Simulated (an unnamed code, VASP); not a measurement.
**One calculation of SnS2, two programs**

```xyz
3
Lattice="0.0000 3.2483 3.2483 3.2483 0.0000 3.2483 3.2483 3.2483 0.0000" Properties=species:S:1:pos:R:3 pbc="T T T"
Sn    0.0000    0.0000    0.0000
S     1.6242    1.6242    1.6242
S     4.8725    4.8725    4.8725
```

Alike in both runs: task electric field gradients; functional PBE; k mesh 10 × 10 × 10; occupations fermi-dirac, width 0.05 eV; no spin polarisation.

```csv
,VASP,unnamed code
version,VASP 6.6.1,unnamed code
potentials or method,"VASP PAW PBE potentials, release 64 (Sn_d, S)","PAW with the unnamed code's default frozen-core files, scalar-relativistic"
plane-wave cutoff (eV),520,420
valence electrons in the cell,26,26
```

```csv
,VASP,unnamed code,unnamed code less VASP
pressure (GPa),0.0,0.0,+0.06
Vzz of the field gradient on the site that differs most (V/Å²),0.0,0.0,0.00
```

The unnamed code warned: «gradients_without_spin_orbit».

Cost of the runs:

- unnamed code: 18 s of wall time on 1 thread (processor not recorded), started by `dft run input.yaml --threads 1 --pin off --max-ram 3072MiB --backend cpu --events-out ev --progress --plain --runs-dir out`.

Each run was timed once on a host shared with other jobs, which can slow it. A run may also have computed things that aren't shown. The unnamed code was a development build. These times show the scale of the cost.
